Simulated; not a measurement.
Molecular dynamics on a 1×1×1 supercell (4 atoms) of AlGaAs2 (ordering on zincblende), relaxed with r2SCAN. Forces come from PBEsol in a PAW code: constant energy and volume (NVE), velocities drawn at 1300 K, steps of 3 fs. Computed, non-magnetic; the trajectory is short and the cell small, so nothing here is a converged average. The structure comes from a prototype and may be hypothetical.

```yaml
crystal:
  lattice:
    - [2.0066904829, 1.1585632905, 6.5457005996]
    - [-2.0066904829, 1.1585632905, 6.5457005996]
    - [0.0, -2.317126581, 6.5457005996]
  atoms:
    - { symbol: Al, position: [1.0003262827, 0.0003262827, 0.0003262827] }
    - { symbol: Ga, position: [0.4998281803, 0.4998281803, 0.4998281803] }
    - { symbol: As, position: [0.3747295485, 0.3747295485, 0.3747295485] }
    - { symbol: As, position: [0.8751159884, 0.8751159884, 0.8751159884] }
kpoints:
  mp_grid: { grid: [4, 4, 4] }
hamiltonian:
  xc: pbesol
scf:
  occupations: { method: fermi_dirac, width: 0.112 }
md:
  ensemble: nve
  temperature: 1300
  timestep: 3.0
  n_steps: 40
  initial_velocities: maxwell_boltzmann
  seed: 9896
```

Run as `dft run input.yaml --threads 4 --pin off --max-ram 3686MiB --backend cpu --events-out ev --progress --plain --runs-dir out`.

```tsv
step	t (fs)	T (K)	free energy F from step 0 (meV/atom)	kinetic energy (meV/atom)	largest force (eV/Å)
0	0	1300	0.0	126.0	0.01
1	3	1283	1.7	124.4	0.29
2	6	1233	6.5	119.5	0.59
3	9	1155	14.1	112.0	0.88
4	12	1059	23.5	102.7	1.15
5	15	954	33.7	92.5	1.40
6	18	852	43.7	82.6	1.62
7	21	764	52.3	74.1	1.80
8	24	698	58.7	67.7	1.93
9	27	659	62.5	63.9	2.00
10	30	648	63.6	62.8	2.03
11	33	664	62.0	64.4	1.99
12	36	700	58.4	67.9	1.91
13	39	749	53.6	72.6	1.77
14	42	802	48.5	77.7	1.60
15	45	849	43.9	82.3	1.39
16	48	883	40.5	85.6	1.15
17	51	899	39.0	87.1	0.96
18	54	894	39.5	86.6	0.90
19	57	868	41.9	84.2	0.87
20	60	826	46.1	80.1	0.88
21	63	772	51.4	74.9	1.07
22	66	714	57.0	69.2	1.22
23	69	659	62.4	63.9	1.33
24	72	615	66.8	59.6	1.38
25	75	584	69.7	56.6	1.37
26	78	569	71.2	55.1	1.29
27	81	566	71.5	54.8	1.15
28	84	570	71.0	55.2	1.03
29	87	573	70.6	55.6	1.06
30	90	570	70.9	55.2	1.08
31	93	553	72.5	53.6	1.11
32	96	520	75.7	50.4	1.15
33	99	471	80.5	45.6	1.20
34	102	408	86.6	39.6	1.24
35	105	338	93.5	32.8	1.29
36	108	267	100.4	25.9	1.33
37	111	203	106.7	19.7	1.36
38	114	153	111.6	14.8	1.39
39	117	121	114.7	11.7	1.45
40	120	111	115.7	10.7	1.45
```

The temperature goes from 1300 K to 111 K in 120 fs. The atoms start on their lattice sites with kinetic energy alone, so much of it first passes into potential energy. The conserved energy stays within 0.38 meV an atom. By the last step the atoms have moved 0.41 Å in the root mean square, the drift of the whole cell taken out, 0.48 Å at most.

Positions (Å) and forces (eV/Å) at step 40:
```
Al   2.060   1.656   6.651    -0.402  -0.879  -1.081
Ga  -0.001  -0.380   9.666    -0.208   0.499   1.288
As   0.010   0.438   7.399     0.361   0.299  -0.067
As  -0.028  -0.263  17.247     0.250   0.081  -0.141
```

Run time: the PBEsol dynamics run behind this (4 atoms in its input) took 89 s on 4 threads (processor not recorded). The program was a development build.
